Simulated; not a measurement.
An ordered 8-atom cell of B4SbP3 on the zincblende lattice (I-42m) at its r2SCAN geometry, run in a PAW code at 2 levels of theory. The cell comes from a prototype generator: it can be a known phase or a hypothetical one. No magnetic order is allowed.

The PBE+SOC input:
```yaml
crystal:
  lattice:
    - [-2.3559551684, 2.3559551684, 4.6965129761]
    - [2.3559551684, -2.3559551684, 4.6965129761]
    - [2.3559551684, 2.3559551684, -4.6965129761]
  atoms:
    - { symbol: P, position: [0.25, 0.75, 0.5] }
    - { symbol: B, position: [0.8597304172, 0.4060562245, 0.0] }
    - { symbol: P, position: [0.5, 0.5, 0.0] }
    - { symbol: B, position: [0.1402695828, 0.1402695828, 0.5463258073] }
    - { symbol: P, position: [0.75, 0.25, 0.5] }
    - { symbol: B, position: [0.4060562245, 0.8597304172, 0.0] }
    - { symbol: Sb, position: [0.0, 0.0, 0.0] }
    - { symbol: B, position: [0.5939437755, 0.5939437755, 0.4536741927] }
kpoints:
  mp_grid: { grid: [8, 8, 8] }
  band_path:
    path:
      - [0.0, 0.0, 0.0]
      - [0.0, 0.0, 0.5]
      - [0.25, 0.25, 0.25]
      - [0.0, 0.5, 0.0]
      - [0.5, 0.5, -0.5]
      - [0.3129104801, 0.6870895199, -0.3129104801]
      - [-0.3129104801, 0.3129104801, 0.3129104801]
      - [-0.1258209602, 0.1258209602, 0.5]
      - [0.5, 0.5, -0.1258209602]
      - [0.184896, 0.184896, -0.184896]
    npoints: 1
hamiltonian:
  xc: pbe
scf:
  occupations: { method: fermi_dirac, width: 0.02 }
  n_extra_bands: 12
magnetization:
  noncollinear: true
  spin_orbit: true
output:
  forces: true
  stress: true
  eigenvalues: true
```

Main results, then, where recorded, the levels near the gap in eV from the Fermi energy (columns number the bands from 0), one row a point of the path (Γ, X, P, N, M, S, S₀, R, G, Γ–M (0.37)):
```
Crystal: 8 atoms, lattice volume = 104.272 Å³
Symmetry: 8 space group operations + 8 with time reversal
Magnetic group: BNS 121.328 (UNI 988)
```
```
Basis set: ecut = 420 eV, 2055 PW (Γ)
Bands: 54, of which v1, the nominal top of the filled ones, is band 42 counted from 1 (41 counted from 0)
k-points: 59 of 512 (time reversal used)
Free energy (F): -9378.818945 eV
Fermi energy:    10.468427 eV
--- Forces (eV/Å), atoms counted from 1 ---
  atom   1  P       0.00000      0.00000      0.00000
  atom   2  B       0.03945    -0.03945      0.06222
  atom   3  P       0.00000      0.00000      0.00000
  atom   4  B       0.03945      0.03945    -0.06222
  atom   5  P       0.00000      0.00000      0.00000
  atom   6  B     -0.03945      0.03945      0.06222
  atom   7  Sb      0.00000      0.00000      0.00000
  atom   8  B     -0.03945    -0.03945    -0.06222
--- Stress (GPa, compression-positive) ---
        1.278138       0.000000       0.000000
        0.000000       1.278138       0.000000
        0.000000       0.000000       1.236010
  P = ⅓ Tr σ = 1.2641 GPa (12.641 kbar)
```
```tsv
band_36	band_37	band_38	band_39	band_40	band_41	band_42	band_43	band_44	band_45	band_46	band_47
-0.730	-0.730	-0.550	-0.550	-0.471	-0.471	0.568	0.568	0.843	0.843	2.662	2.662
-2.160	-2.160	-1.611	-1.611	-1.416	-1.416	2.293	2.293	2.436	2.436	2.890	2.890
-2.867	-2.867	-1.722	-1.722	-1.539	-1.539	2.552	2.552	2.554	2.554	3.278	3.278
-3.416	-3.416	-2.761	-2.761	-2.093	-2.093	2.577	2.577	2.655	2.655	3.258	3.258
-3.321	-3.321	-2.511	-2.511	-2.323	-2.323	0.680	0.680	0.707	0.707	0.778	0.778
-3.580	-3.541	-2.186	-2.114	-2.030	-2.021	0.791	0.791	2.635	2.637	3.256	3.262
-3.580	-3.541	-2.186	-2.114	-2.030	-2.021	0.791	0.791	2.635	2.637	3.256	3.262
-2.416	-2.295	-2.211	-2.012	-1.731	-1.714	2.463	2.467	3.017	3.018	3.198	3.199
-2.416	-2.295	-2.211	-2.012	-1.731	-1.714	2.463	2.467	3.017	3.018	3.198	3.199
-1.396	-1.396	-1.224	-1.224	-1.141	-1.141	0.480	0.480	1.254	1.254	2.606	2.606
```

The PBE+SOC gap is indirect, 0.95 eV (Γ to Γ–M (0.37 of the way from Γ)), below the direct gap of 1.04 eV at Γ.

HSE06. Against the first input these blocks differ (the band path and keys that only write files left aside):
```yaml
kpoints:
  mp_grid: { grid: [4, 4, 4] }
hamiltonian:
  xc: hse06
scf:
  occupations: { method: fixed }
  n_extra_bands: 6
```
(magnetization left out)

```
Basis set: ecut = 420 eV, 2055 PW (Γ)
Bands: 27, of which v1, the nominal top of the filled ones, is band 21 counted from 1 (20 counted from 0)
k-points: 13 of 64 (time reversal used)
Exchange kernel: α = 0.2500, screened, ω = 0.2079 Å⁻¹, Wigner–Seitz truncation, v(0) = 1044.6640 eV·Å³, q-mesh 4×4×4
hybrid outer 1: dexx = +1.356e-2 eV, tail = 2.65e-5 eV
hybrid outer 2: dexx = +5.545e-7 eV, tail = 6.36e-9 eV, Δε = 1.20e-3 eV, ΔF = 9.46e-4 eV/Å
Free energy (F): -9382.901632 eV
Fermi energy:    9.566963 eV
--- Forces (eV/Å), atoms counted from 1 ---
  atom   1  P       0.00000      0.00000      0.00000
  atom   2  B     -0.02303      0.02303    -0.00275
  atom   3  P       0.00000      0.00000      0.00000
  atom   4  B     -0.02303    -0.02303      0.00275
  atom   5  P       0.00000      0.00000      0.00000
  atom   6  B       0.02303    -0.02303    -0.00275
  atom   7  Sb      0.00000      0.00000      0.00000
  atom   8  B       0.02303      0.02303      0.00275
--- Stress (GPa, compression-positive) ---
       -1.492086       0.000000       0.000000
        0.000000      -1.492086       0.000000
        0.000000       0.000000      -1.560924
  P = ⅓ Tr σ = -1.5150 GPa (-15.150 kbar)
```
```tsv
band_18	band_19	band_20	band_21	band_22	band_23
-0.172	0.000	0.000	1.733	2.057	4.139
-1.763	-1.149	-1.025	3.673	3.820	4.290
-2.584	-1.205	-1.205	3.956	3.956	4.630
-3.128	-2.454	-1.696	3.899	4.039	4.654
-3.012	-2.064	-2.064	1.864	1.864	2.019
-3.319	-1.717	-1.685	1.986	3.979	4.665
-3.319	-1.717	-1.685	1.986	3.979	4.665
-1.982	-1.691	-1.334	3.852	4.422	4.607
-1.982	-1.691	-1.334	3.852	4.422	4.607
-0.891	-0.710	-0.710	1.656	2.511	3.946
```

HSE06 gives an indirect gap of 1.66 eV, from Γ to Γ–M (0.37 of the way from Γ); the least direct gap is 1.73 eV at Γ. With the atoms held, the mean pressure is -1.5 GPa (compression positive). The stress of a hybrid is loosely converged here.

Small level splittings and stresses of the hybrids carry the error of their coarser meshes.

Totals of different functionals, or with and without spin-orbit coupling, can't be compared.

Only the levels marked +SOC include spin-orbit coupling.

Time and hardware: 5 timed runs behind this (inputs of 8 atoms) took 15 s to 2.3 min of wall time each (median 70 s), on 4 threads of Arm Neoverse N1. For example: PBE band structure, 15 s; PBE relaxation, 70 s; r2SCAN relaxation, 72 s; HSE06 single point, 2.3 min. Launch command: `dft run input.yaml --threads 4 --pin off --max-ram 6451MiB --backend cpu --events-out ev --progress --plain --runs-dir out`. The times give a sense of scale, and aren't a controlled comparison. The hosts were shared with other jobs. The program was a development build.
